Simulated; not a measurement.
# Strain and the gap of InAs (wurtzite)

Wurtzite InAs, relaxed with r2SCAN in a plane-wave code. It is hexagonal, P6_3mc (No. 186); conventional cell a = 4.312 Å, c = 7.079 Å, 28.50 Å³ an atom. In is surrounded by 4 As at 2.64–2.65 Å; As is surrounded by 4 In at 2.64–2.65 Å.

The axes x, y and z are those of this cell:
```yaml
crystal:
  lattice:
    - [4.31206, 0.00000, 0.00000]
    - [-2.15603, 3.73435, 0.00000]
    - [0.00000, 0.00000, 7.07917]
  atoms:
    - { symbol: In, position: [0.33333, 0.66667, 0.00023] }
    - { symbol: In, position: [0.66667, 0.33333, 0.50023] }
    - { symbol: As, position: [0.33333, 0.66667, 0.37477] }
    - { symbol: As, position: [0.66667, 0.33333, 0.87477] }
```

Unstrained: With HSE06 the gap is 0.398 eV and direct, at Γ. Meshes: HSE06 6×6×4. Strains are changes of length per length. After each strain the atoms were relaxed again with r2SCAN within the symmetry that the strain leaves, so tilts or polar shifts that break it weren't tested; points keep the names that they have in the unstrained zone. All values are calculated for a non-magnetic cell, which may be hypothetical.

Changes of the least gap in eV (an overlap counts as a negative gap):
```json
{"strain": "biaxial -0.81 % in x and y, z held", "volume change (%)": "-1.6", "space group": "P6_3mc", "HSE06": "+0.071"}
```

Biaxial -0.81 % in x and y, z held. HSE06: the gap goes from 0.398 to 0.469 eV (+0.071 eV); with HSE06 the top three valence levels at Γ, grouped 2+1 from the top over 117 meV, become 2+1 over 175 meV.

No spin-orbit coupling is included; it can move band edges with weight on the heavy atoms by tenths of an eV.

The meshes of the hybrids are coarse, so their gaps aren't converged to the digits shown.

The splittings at Γ are without spin-orbit coupling, which regroups them where it is of like size or larger.

Of two timed runs behind this (HSE06 single point; inputs of 4 atoms), the shorter took 1.7 min of wall time and the longer 2 min, on 4 threads of Intel Xeon Platinum 8488C (Sapphire Rapids), where recorded. Launch command of the longer: `dft run input.yaml --threads 4 --pin off --max-ram 3686MiB --backend cpu --events-out ev --progress --plain --runs-dir out`. Some hosts were shared, and the program was a development build.
